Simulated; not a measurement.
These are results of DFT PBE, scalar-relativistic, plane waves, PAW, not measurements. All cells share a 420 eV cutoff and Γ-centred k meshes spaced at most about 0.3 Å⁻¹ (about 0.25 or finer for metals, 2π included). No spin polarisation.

All energies are static (0 K, no zero-point motion).

Compare these two cells of Si2Sn3, each relaxed at this level.

A.

```yaml
crystal:
  lattice:
    - [3.65098, 0.00000, 0.00000]
    - [-1.82549, 3.16184, 0.00000]
    - [0.00000, 0.00000, 21.19492]
  atoms:
    - { symbol: Si, position: [0.33333, 0.66667, 0.66477] }
    - { symbol: Si, position: [0.33333, 0.66667, 0.28470] }
    - { symbol: Si, position: [0.66667, 0.33333, 0.71530] }
    - { symbol: Si, position: [0.66667, 0.33333, 0.33524] }
    - { symbol: Sn, position: [0.33333, 0.66667, 0.81805] }
    - { symbol: Sn, position: [0.33333, 0.66667, 0.06001] }
    - { symbol: Sn, position: [0.33333, 0.66667, 0.43709] }
    - { symbol: Sn, position: [0.66667, 0.33333, 0.93999] }
    - { symbol: Sn, position: [0.66667, 0.33333, 0.18195] }
    - { symbol: Sn, position: [0.66667, 0.33333, 0.56291] }
```

B.

```yaml
crystal:
  lattice:
    - [-1.67791, 1.67791, 10.17172]
    - [1.67791, -1.67791, 10.17172]
    - [1.67791, 1.67791, -10.17172]
  atoms:
    - { symbol: Si, position: [0.27175, 0.27175, 0.00000] }
    - { symbol: Si, position: [0.72825, 0.72825, 0.00000] }
    - { symbol: Sn, position: [0.87762, 0.87762, 0.00000] }
    - { symbol: Sn, position: [0.12238, 0.12238, 0.00000] }
    - { symbol: Sn, position: [0.50000, 0.50000, 0.00000] }
```

Question: Which is lower in energy, and by how much?

Answer: A is lower, by 55 meV/atom. A has space group P-3m1 (No. 164), 24.5 Å³/atom and no gap on its mesh; B has space group I4/mmm (No. 139), 22.9 Å³/atom and no gap. Counting Si atoms around Sn (those within 1.25 times the shortest such distance or 1.15 times the sum of covalent radii, 1.27 where that leaves under three; the shortest distance is added where it exceeds 1.18 times the sum of covalent radii; a slash parts the counts of unlike sites), A has Sn 1 from 4.8 Å/4 from 3.0 Å and B has Sn 5 from 3.0 Å/2+8 from 4.6 Å. The lower one is the more open, so pressure narrows the difference. Even the lower one lies +0.21 eV/atom against the reference forms of the elements (uncorrected), so neither is stable at this level. Both come from invented guesses. The lowest form computed isn't among them: it has space group R-3m (No. 166), 24.1 Å³/atom and lies 15 meV/atom below the best shown.

Cells relaxed within their symmetry can be saddle points. Some types were kept out of the candidates beforehand, so the set may lack a known form.
